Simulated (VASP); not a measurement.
# Quasiparticle energies of BN (Qingsongite) in VASP

Wanted: how far GW moves the Kohn-Sham levels of BN (Qingsongite). The cell is of the zinc-blende type, one of the forms listed for this formula. The start is a cell from a database of measured crystal structures.

Calculated with VASP 6.6.1; PBE; plane waves and PAW (N_GW, B_GW), in the first sound run; inputs show where later runs differ.

## 1. The starting structure

The structure is cubic, space group F-43m (No. 216). The conventional cell has a = 3.615 Å, b = 3.615 Å, c = 3.615 Å, α = 90.00°, β = 90.00°, γ = 90.00°. N has 4 B at 1.57 Å nearest. Nearest to B lie 4 N at 1.57 Å. Farther neighbours and most contacts between anions are not listed.

Structure file:

```
N B
1.0
     0.00000    1.80750    1.80750
     1.80750    0.00000    1.80750
     1.80750    1.80750    0.00000
N B
1 1
Direct
  0.75000 0.75000 0.75000
  0.00000 0.00000 0.00000
```

## 2. Empty bands

The next step needs empty bands that the ground-state run didn't converge, so the Hamiltonian is diagonalised exactly for NBANDS bands, in a single step. LOPTICS writes the k-derivatives of the orbitals (WAVEDER), which give the long-wavelength limit of the screening.

INCAR

```
SYSTEM = BN
PREC = Accurate
ENCUT = 450
ISMEAR = 0
SIGMA = 0.01
LREAL = .FALSE.
GGA = PE
NBANDS = 16
ALGO = Exact
NELM = 1
LWAVE = .TRUE.
LCHARG = .FALSE.
LOPTICS = .TRUE.
NEDOS = 1000
CSHIFT = 0.1
```

POSCAR

```
BN
1.0
    0.0000000000      1.8075000000      1.8075000000
    1.8075000000      0.0000000000      1.8075000000
    1.8075000000      1.8075000000      0.0000000000
N B
1 1
Direct
    0.7500000000      0.7500000000      0.7500000000
    0.0000000000      0.0000000000      0.0000000000
```

KPOINTS

```
Automatic mesh
0
Gamma
4 4 4
0 0 0
```

PAW data sets: N_GW and B_GW (PBE family, release 64).

On the command line:

```console
mpirun -np 8 vasp_std
```

The program printed:

```text
[banner, memory and clock lines left out]
running    8 mpi-ranks, on    1 nodes
 distrk:  each k-point on    8 cores,    1 groups
 distr:  one band on    1 cores,    8 groups

 POSCAR found type information on POSCAR N B
 POSCAR found :  2 types and       2 ions
|                                                                             |
|           W    W    AA    RRRRR   N    N  II  N    N   GGGG   !!!           |
|           W    W   A  A   R    R  NN   N  II  NN   N  G    G  !!!           |
|           W    W  A    A  R    R  N N  N  II  N N  N  G       !!!           |
|           W WW W  AAAAAA  RRRRR   N  N N  II  N  N N  G  GGG   !            |
|           WW  WW  A    A  R   R   N   NN  II  N   NN  G    G                |
|           W    W  A    A  R    R  N    N  II  N    N   GGGG   !!!           |
|                                                                             |
|     For optimal performance we recommend to set                             |
|       NCORE = 2 up to number-of-cores-per-socket                            |
|     NCORE specifies how many cores store one orbital (NPAR=cpu/NCORE).      |
|     This setting can greatly improve the performance of VASP for DFT.       |
|     The default, NCORE=1 might be grossly inefficient on modern             |
|     multi-core architectures or massively parallel machines. Do your        |
|     Unfortunately you need to use the default for GW and RPA                |
|     calculations (for HF NCORE is supported but not extensively tested      |
|     yet).                                                                   |
|                                                                             |

 LDA part: xc-table for (Slater+PW92), standard interpolation
 found WAVECAR, reading the header
  number of bands has changed, file:    10 present:    16
  trying to continue reading WAVECAR, but it might fail
 POSCAR, INCAR and KPOINTS ok, starting setup
 FFT: planning ... GRIDC
 FFT: planning ... GRID_SOFT
 FFT: planning ... GRID
 reading WAVECAR
 random initialization beyond band           10
 the WAVECAR file was read successfully
 initial charge from wavefunction
 entering main loop
       N       E                     dE             d eps       ncg     rms          rms(c)
DIA:   1    -0.173725050793E+02   -0.17373E+02    0.00000E+00     0   0.000E+00
   1 F= -.17372505E+02 E0= -.17372505E+02  d E =-.952645E-12
 writing wavefunctions
 optical routines
 imaginary and real dielectric function
 recalculating local potential from charge density
 direction            1
 direction            2
 direction            3
```

Run time: 1.2 s. Hardware: 8 MPI ranks of Intel Xeon Platinum 8259CL at 2.50GHz (Skylake/Cascade Lake), shared host; peak memory 0.81 GiB.

Lines that name or quote the potential files are left out of all logs, and their timing lines are given in words.

OUTCAR, selected parts (step 2):

```text
ion  position               nearest neighbor table
   1  0.750  0.750  0.750-   2 1.57   2 1.57   2 1.57   2 1.57
   2  0.000  0.000  0.000-   1 1.57   1 1.57   1 1.57   1 1.57

  LATTYP: Found a face centered cubic cell.
 ALAT       =     3.6150000000

 Subroutine GETGRP returns: Found 24 space group operations
 (whereof 24 operations were pure point group operations)

The static configuration has the point symmetry T_d .

 Found      8 irreducible k-points:

   k-points           NKPTS =      8   k-points in BZ     NKDIM =      8   number of bands    NBANDS=     16

   dimension x,y,z NGX =    18 NGY =   18 NGZ =   18
   dimension x,y,z NGXF=    36 NGYF=   36 NGZF=   36

   ENCUT  =  450.0 eV  33.07 Ry    5.75 a.u.   4.42  4.42  4.42*2*pi/ulx,y,z

   NELECT =       8.0000    total number of electrons

 k-points in reciprocal lattice and weights: Automatic mesh
   0.00000000  0.00000000  0.00000000       0.016
   0.25000000  0.00000000  0.00000000       0.125
   0.50000000  0.00000000  0.00000000       0.062
   0.25000000  0.25000000  0.00000000       0.094
   0.50000000  0.25000000  0.00000000       0.375
  -0.25000000  0.25000000  0.00000000       0.188
   0.50000000  0.50000000  0.00000000       0.047
  -0.25000000  0.50000000  0.25000000       0.094

 average (electrostatic) potential at core
       1 -59.2746       2 -24.4149

 E-fermi :   7.5419

 k-point     1 :       0.0000    0.0000    0.0000
  band No.  band energies     occupation
      1     -12.7510      2.00000
      2       7.4978      2.00000
      3       7.4978      2.00000
      4       7.4978      2.00000
      5      16.2903      0.00000
      6      16.2903      0.00000
      7      16.2903      0.00000
      8      17.8319      0.00000
      9      32.2171      0.00000
    ...

 k-point     2 :       0.2500    0.0000    0.0000
  band No.  band energies     occupation
      1     -11.2719      2.00000
      2       2.0086      2.00000
      3       6.3648      2.00000
      4       6.3648      2.00000
      5      17.1225      0.00000
      6      17.8150      0.00000
      7      17.8150      0.00000
      8      21.0632      0.00000
      9      30.9257      0.00000
    ...

 k-point     3 :       0.5000    0.0000    0.0000
  band No.  band energies     occupation
      1      -8.5292      2.00000
      2      -3.2147      2.00000
      3       5.5483      2.00000
      4       5.5483      2.00000
      5      17.6192      0.00000
      6      18.1821      0.00000
      7      18.1821      0.00000
      8      22.7533      0.00000
      9      30.9431      0.00000
    ...

  Total        0.0007386      0.0007386      0.0007386      0.0000000      0.0000000     -0.0000000
  in kB        0.1001963      0.1001963      0.1001963      0.0000000      0.0000000     -0.0000000
  external PRESSURE =       0.1001963 kB  Pullay stress =       0.0000000 kB

  energy-cutoff  :      450.00
  volume of cell :       11.81
      direct lattice vectors                 reciprocal lattice vectors
     0.000000000  1.807500000  1.807500000    -0.276625173  0.276625173  0.276625173
     1.807500000  0.000000000  1.807500000     0.276625173 -0.276625173  0.276625173
     1.807500000  1.807500000  0.000000000     0.276625173  0.276625173 -0.276625173

 POSITION                                       TOTAL-FORCE (eV/Angst)
 -----------------------------------------------------------------------------------
      2.71125      2.71125      2.71125         0.000000      0.000000      0.000000
      0.00000      0.00000      0.00000        -0.000000     -0.000000     -0.000000
 -----------------------------------------------------------------------------------
    total drift:                               -0.000001     -0.000001     -0.000001

  FREE ENERGIE OF THE ION-ELECTRON SYSTEM (eV)
  ---------------------------------------------------
  free  energy   TOTEN  =       -17.3725050793 eV

  energy  without entropy=      -17.3725050793  energy(sigma->0) =      -17.37250508

 plasma frequency squared (from intraband transitions) (eV^2)
  --------------------------------------------------------------------------------------
       0.000       0.000      -0.000
       0.000       0.000       0.000
      -0.000       0.000       0.000

[... 3 further parts left out ...]
```

The gap is read on the k-mesh alone, so it is an upper bound where the band edges lie off the mesh.

A gap read on the k-mesh alone can miss the band edges.

Numbers from this step:

```yaml
gap_on_the_k_mesh: 4.436 eV
least_direct_gap_on_the_k_mesh: 8.792 eV
```

WAVECAR now holds 16 bands for 8 electrons. Its independent-particle dielectric tensor has xx, yy, zz = 5.3, 5.3, 5.3 on this mesh, which isn't tested for convergence in mesh or bands and lacks local fields.

## 3. G0W0, bands in the sums 16

This step: G0W0 on PBE; plane waves and PAW (N_GW, B_GW) (VASP 6.6.1).

One pass of GW corrects the levels to first order, with G and W from the starting orbitals.

INCAR

```
SYSTEM = BN
PREC = Accurate
ENCUT = 450
ISMEAR = 0
SIGMA = 0.01
LREAL = .FALSE.
GGA = PE
NBANDS = 16
ALGO = EVGW0
NELMGW = 1
ENCUTGW = 200
NOMEGA = 64
PRECFOCK = Fast
NBANDSGW = 16
LWAVE = .FALSE.
LCHARG = .FALSE.
```

POSCAR is that of step 2.

KPOINTS is that of step 2.

On the command line:

```console
mpirun -np 8 vasp_std
```

The program printed:

```text
[banner, memory and clock lines left out]
running    8 mpi-ranks, on    1 nodes
 distrk:  each k-point on    8 cores,    1 groups
 distr:  one band on    1 cores,    8 groups

 POSCAR found type information on POSCAR N B
 POSCAR found :  2 types and       2 ions
 [... a notice as in an earlier step ...]

|                                                                             |
|           W    W    AA    RRRRR   N    N  II  N    N   GGGG   !!!           |
|           W    W   A  A   R    R  NN   N  II  NN   N  G    G  !!!           |
|           W    W  A    A  R    R  N N  N  II  N N  N  G       !!!           |
|           W WW W  AAAAAA  RRRRR   N  N N  II  N  N N  G  GGG   !            |
|           WW  WW  A    A  R   R   N   NN  II  N   NN  G    G                |
|           W    W  A    A  R    R  N    N  II  N    N   GGGG   !!!           |
|                                                                             |
|     The default for ENCUTGWSOFT is different in this version of VASP.       |
|     please manually set ENCUTGWSOFT =200 in the INCAR file.                 |
|                                                                             |

 LDA part: xc-table for (Slater+PW92), standard interpolation
 found WAVECAR, reading the header
 POSCAR, INCAR and KPOINTS ok, starting setup
 FFT: planning ... GRIDC
 FFT: planning ... GRID_SOFT
 FFT: planning ... GRID
 reading WAVECAR
 the WAVECAR file was read successfully
 initial charge from wavefunction
 available memory per node:     60.63 GB, setting MAXMEM to     62081

 The Fermi energy was updated, please check that it is located mid-gap
 values below the HOMO (VB) or above the LUMO (CB) will cause erroneous energies
 E-fermi :   9.7158

 calculate exact exchange contribution
 the WAVEDER file was read successfully
energies w=
    0.000    0.000    0.942    0.000    1.881    0.000    2.817    0.000
    3.746    0.000    4.667    0.000    5.579    0.000    6.480    0.000
    7.370    0.000    8.248    0.000    9.114    0.000    9.968    0.000
   10.811    0.000   11.641    0.000   12.462    0.000   13.273    0.000
   14.075    0.000   14.871    0.000   15.660    0.000   16.445    0.000
   17.227    0.000   18.007    0.000   18.789    0.000   19.572    0.000
   20.360    0.000   21.153    0.000   21.956    0.000   22.769    0.000
   23.595    0.000   24.437    0.000   25.298    0.000   26.182    0.000
   27.090    0.000   28.028    0.000   29.001    0.000   30.011    0.000
   31.065    0.000   32.170    0.000   33.332    0.000   34.559    0.000
   35.861    0.000   37.249    0.000   38.735    0.000   40.333    0.000
   42.064    0.000   43.947    0.000   46.009    0.000   48.282    0.000
   50.805    0.000   53.627    0.000   56.809    0.000   60.433    0.000
   64.600    0.000   69.449    0.000   75.167    0.000   82.012    0.000
   90.358    0.000  100.755    0.000  114.059    0.000  131.672    0.000
  156.059    0.000  191.998    0.000  250.119    0.000  359.827    0.000
 responsefunction array rank=      88
 LDA part: xc-table for (Slater+PW92), standard interpolation

 min. memory requirement per mpi rank     47.1 MB, per node    377.2 MB

 allocating   8 responsefunctions rank=    88
 shmem allocating  64 responsefunctions rank=    88
 response function shared by NCSHMEM nodes    1
 Doing            8  frequencies on each core in blocks of           64
NQ=   1    0.0000    0.0000    0.0000,
|.........|.........|.........|.........|.........|.........|.........|.........
 performed         10000 updates of chi_q(r,r)
 total number of BLAS operations          0.35 Gflops
NQ=   2    0.2500    0.0000    0.0000,
|.........|.........|.........|.........|.........|.........|.........|.........
 performed         34000 updates of chi_q(r,r)
 total number of BLAS operations          1.42 Gflops
NQ=   3    0.5000    0.0000    0.0000,
|.........|.........|.........|.........|.........|.........|.........|.........
 performed         54000 updates of chi_q(r,r)
 total number of BLAS operations          2.37 Gflops
NQ=   4    0.2500    0.2500    0.0000,
|.........|.........|.........|.........|.........|.........|.........|.........
 performed         78000 updates of chi_q(r,r)
 total number of BLAS operations          3.50 Gflops
NQ=   5    0.5000    0.2500    0.0000,
|.........|.........|.........|.........|.........|.........|.........|.........
 performed        113000 updates of chi_q(r,r)
 total number of BLAS operations          5.20 Gflops
NQ=   6   -0.2500    0.2500    0.0000,
|.........|.........|.........|.........|.........|.........|.........|.........
 performed        144000 updates of chi_q(r,r)
 total number of BLAS operations          6.63 Gflops
NQ=   7    0.5000    0.5000    0.0000,
|.........|.........|.........|.........|.........|.........|.........|.........
 performed        161000 updates of chi_q(r,r)
 total number of BLAS operations          7.52 Gflops
NQ=   8   -0.2500    0.5000    0.2500,
|.........|.........|.........|.........|.........|.........|.........|.........
 performed        184000 updates of chi_q(r,r)
 total number of BLAS operations          8.85 Gflops
 resolving degeneracies of screened two electron integrals

 calculate QP shifts <psi_nk| G(iteration)W_0 |psi_nk>: iteration 1
 entering main loop
```

It took 2.4 s on 8 MPI ranks; peak memory 0.86 GiB.

From OUTCAR (step 3):

```text
The static configuration has the point symmetry T_d .

 Found      8 irreducible k-points:

   k-points           NKPTS =      8   k-points in BZ     NKDIM =     64   number of bands    NBANDS=     16

   NELECT =       8.0000    total number of electrons

 E-fermi :   9.7158

 QP shifts <psi_nk| G(iteration)W_0 |psi_nk>: iteration 1
 for sc-GW calculations column KS-energies equals QP-energies in previous step
 and V_xc(KS)=  KS-energies - (<T + V_ion + V_H > + <T+V_H+V_ion>^1  + <V_x>^1)
 k-point   1 :       0.0000    0.0000    0.0000
  band No.  KS-energies  QP-energies   sigma(KS)   V_xc(KS)     V^pw_x(r,r')   Z            occupation Imag(sigma)
      1     -12.7510     -14.3490     -17.5036     -15.4826     -26.4842       0.7907       2.0000       1.6366
      2       7.4978       7.3186     -18.5052     -18.2876     -22.0905       0.8234       2.0000       0.0819
      3       7.4978       7.3186     -18.5052     -18.2876     -22.0905       0.8234       2.0000       0.0819
      4       7.4978       7.3186     -18.5052     -18.2876     -22.0905       0.8234       2.0000       0.0819
      5      16.2903      18.3374     -11.3306     -13.7819      -6.8905       0.8351       0.0000      -0.0875
      6      16.2903      18.3374     -11.3306     -13.7819      -6.8905       0.8351       0.0000      -0.0875
      7      16.2903      18.3374     -11.3306     -13.7819      -6.8905       0.8351       0.0000      -0.0875
      8      17.8319      19.6207     -13.2342     -15.4314      -8.2744       0.8141       0.0000      -0.1117
    ...

 k-point   2 :       0.2500    0.0000    0.0000
  band No.  KS-energies  QP-energies   sigma(KS)   V_xc(KS)     V^pw_x(r,r')   Z            occupation Imag(sigma)
      1     -11.2719     -12.7053     -17.6299     -15.7668     -26.3328       0.7694       2.0000       1.3636
      2       2.0086       1.1727     -17.2557     -16.2169     -21.6983       0.8046       2.0000       0.1278
      3       6.3648       6.0441     -18.0791     -17.6892     -21.7750       0.8224       2.0000       0.0870
      4       6.3648       6.0441     -18.0791     -17.6892     -21.7750       0.8224       2.0000       0.0870
      5      17.1225      18.9523     -12.2359     -14.4464      -7.6301       0.8278       0.0000      -0.0971
      6      17.8150      19.9727     -11.6315     -14.2382      -6.9667       0.8277       0.0000      -0.0984
      7      17.8150      19.9727     -11.6315     -14.2382      -6.9667       0.8277       0.0000      -0.0984
      8      21.0632      23.3281     -13.2578     -16.0931      -7.9146       0.7989       0.0000      -0.1473
    ...

 k-point   3 :       0.5000    0.0000    0.0000
  band No.  KS-energies  QP-energies   sigma(KS)   V_xc(KS)     V^pw_x(r,r')   Z            occupation Imag(sigma)
      1      -8.5292      -9.7530     -18.4670     -16.8557     -26.7299       0.7595       2.0000       0.9773
      2      -3.2147      -4.4399     -16.0940     -14.5042     -21.7180       0.7707       2.0000       0.2570
      3       5.5483       5.1208     -17.9521     -17.4313     -21.8210       0.8209       2.0000       0.0948
      4       5.5483       5.1208     -17.9521     -17.4313     -21.8210       0.8209       2.0000       0.0948
      5      17.6192      19.3887     -12.5014     -14.6436      -7.8279       0.8260       0.0000      -0.1002
      6      18.1821      20.2720     -11.3922     -13.9111      -6.7126       0.8297       0.0000      -0.0987
      7      18.1821      20.2720     -11.3922     -13.9111      -6.7126       0.8297       0.0000      -0.0987
      8      22.7533      24.9088     -12.3528     -15.0709      -6.5797       0.7930       0.0000      -0.1858
    ...

[... 7 parts as in an earlier step ...]

[... 5 further parts left out ...]
```

Numbers from this step:

```yaml
quasiparticle_gap_on_the_mesh: 5.881 eV
smallest_direct_quasiparticle_gap_on_the_mesh: 11.02 eV
gap_of_the_starting_orbitals_on_the_mesh: 4.436 eV
```

GW takes the gap from 4.436 to 5.881 eV. The value holds for 16 bands, ENCUTGW = 200 eV and this mesh, and isn't shown to be converged in them.

(Part 1 of 4 ends here.)

[Lines on the potential files, build, host, timing and source positions are cut from VASP's logs without a mark.]

[Logs are printed without paths, hosts, clocks, repeated set-up lines and the standing remarks that a program may print on its own settings, such as how far it seeks lower states.]

[Hosts, paths, dates, database ids (printed as entryN), source tags and the programs' standing remarks are cut or masked in the printed files.]

[Pressures printed for these runs are not shown converged in the cutoff: they can be off by several GPa and have the wrong sign.]

[In band tables of VASP the shares of atoms and orbitals are scaled to a sum of 1 inside the atoms' spheres.]
